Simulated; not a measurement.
Molecular dynamics on a 2×2×1 supercell (16 atoms) of Ga2PN (ordering on wurtzite), relaxed with r2SCAN. Forces come from PBEsol in a plane-wave code: a Nosé-Hoover thermostat at fixed volume, 800 K, steps of 1.5 fs. Spin polarisation is off, nuclei are classical, and the run is far too short for thermal averages. The structure comes from a prototype and may be hypothetical.

```yaml
crystal:
  lattice:
    - [7.0272949715, 0.0, 0.0]
    - [-3.5136474857, 6.0858159652, 0.0]
    - [0.0, 0.0, 5.8368505508]
  atoms:
    - { symbol: "N", position: [0.3333333333, 0.1666666667, -0.0015350822] }
    - { symbol: P, position: [0.1666666667, 0.3333333333, 0.4958318141] }
    - { symbol: Ga, position: [0.3333333333, 0.1666666667, 0.6632244454] }
    - { symbol: Ga, position: [0.1666666667, 0.3333333333, 0.0924788227] }
    - { symbol: "N", position: [0.3333333333, 0.6666666667, -0.0015350822] }
    - { symbol: P, position: [0.1666666667, 0.8333333333, 0.4958318141] }
    - { symbol: Ga, position: [0.3333333333, 0.6666666667, 0.6632244454] }
    - { symbol: Ga, position: [0.1666666667, 0.8333333333, 0.0924788227] }
    - { symbol: "N", position: [0.8333333333, 0.1666666667, -0.0015350822] }
    - { symbol: P, position: [0.6666666667, 0.3333333333, 0.4958318141] }
    - { symbol: Ga, position: [0.8333333333, 0.1666666667, 0.6632244454] }
    - { symbol: Ga, position: [0.6666666667, 0.3333333333, 0.0924788227] }
    - { symbol: "N", position: [0.8333333333, 0.6666666667, -0.0015350822] }
    - { symbol: P, position: [0.6666666667, 0.8333333333, 0.4958318141] }
    - { symbol: Ga, position: [0.8333333333, 0.6666666667, 0.6632244454] }
    - { symbol: Ga, position: [0.6666666667, 0.8333333333, 0.0924788227] }
kpoints:
  mp_grid: { grid: [3, 3, 2] }
hamiltonian:
  xc: pbesol
scf:
  occupations: { method: fermi_dirac, width: 0.069 }
md:
  ensemble: nvt_nose_hoover
  temperature: 800
  timestep: 1.5
  n_steps: 40
  initial_velocities: maxwell_boltzmann
  seed: 1215
```

Command: `dft run input.yaml --threads 4 --pin off --max-ram 3686MiB --backend cpu --events-out ev --progress --plain --runs-dir out`. It took 5.1 min on 4 threads of Arm Neoverse N1 (shared host); peak host memory 0.88 GiB.

```csv
step,t (fs),T (K),free energy F from step 0 (meV/atom),kinetic energy (meV/atom),largest force (eV/Å)
0,0,800,0.0,96.9,0.11
1,1.5,791,1.1,95.8,0.49
2,3,765,4.2,92.7,0.90
3,4.5,726,9.0,87.9,1.31
4,6,674,15.3,81.7,1.71
5,7.5,614,22.6,74.4,2.11
6,9,549,30.5,66.6,2.48
7,10.5,484,38.5,58.6,2.82
8,12,421,46.2,51.0,3.11
9,13.5,365,53.0,44.2,3.36
10,15,319,58.7,38.7,3.54
11,16.5,286,62.8,34.6,3.66
12,18,266,65.2,32.2,3.70
13,19.5,260,66.0,31.5,3.68
14,21,268,65.0,32.5,3.60
15,22.5,288,62.7,35.0,3.45
16,24,318,59.1,38.6,3.25
17,25.5,355,54.8,43.0,3.01
18,27,395,50.1,47.9,2.74
19,28.5,435,45.3,52.8,2.46
20,30,473,41.0,57.3,2.17
21,31.5,505,37.3,61.2,1.90
22,33,529,34.6,64.1,1.64
23,34.5,544,33.1,65.9,1.42
24,36,548,32.9,66.4,1.26
25,37.5,542,33.9,65.7,1.24
26,39,526,36.2,63.8,1.23
27,40.5,502,39.4,60.9,1.21
28,42,472,43.5,57.1,1.37
29,43.5,437,48.0,52.9,1.57
30,45,400,52.8,48.5,1.73
31,46.5,364,57.4,44.1,1.83
32,48,331,61.7,40.1,1.88
33,49.5,302,65.4,36.7,1.99
34,51,279,68.5,33.8,2.10
35,52.5,261,70.9,31.6,2.21
36,54,248,72.6,30.1,2.31
37,55.5,240,73.8,29.1,2.41
38,57,236,74.6,28.6,2.50
39,58.5,235,75.0,28.4,2.58
40,60,235,75.2,28.5,2.66
```

The temperature starts at 800 K, is lowest at step 39 (235 K, 58.5 fs) and ends at 235 K. The thermostat hasn't had time to restore it. The atoms start on their lattice sites with kinetic energy alone, so much of it first passes into potential energy. By the last step the atoms have moved 0.16 Å in the root mean square, the drift of the whole cell taken out, 0.28 Å at most.

Positions (Å) and forces (eV/Å) at step 40:
```
N    1.700   1.113  -0.076     0.200  -0.303   0.413
P   -0.021   2.081   2.816     0.488   1.986  -0.042
Ga   1.590   0.979   3.843     0.579  -0.224   0.120
Ga  -0.174   2.010   0.457     1.058   0.247   0.601
N   -0.015   4.029   0.144     0.399   0.478  -0.383
P   -1.815   5.092   2.824     0.830  -1.396   1.266
Ga   0.145   4.105   4.092    -0.802   0.270  -2.522
Ga  -1.698   5.230   0.526    -0.445  -0.396  -0.141
N    5.265   1.077  -0.124    -0.597  -0.415   0.639
P    3.395   1.918   2.848     0.450  -0.229  -0.176
Ga   5.334   1.128   3.783    -1.313  -0.248   0.553
Ga   3.548   2.024   0.504    -0.133   0.341  -0.225
N    3.606   4.125  -0.047    -0.494  -0.586   0.344
P    1.892   5.174   2.916    -0.883  -0.973   0.753
Ga   3.494   3.887   3.862     0.730   1.119  -0.190
Ga   1.841   4.911   0.666    -0.066   0.329  -1.011
```
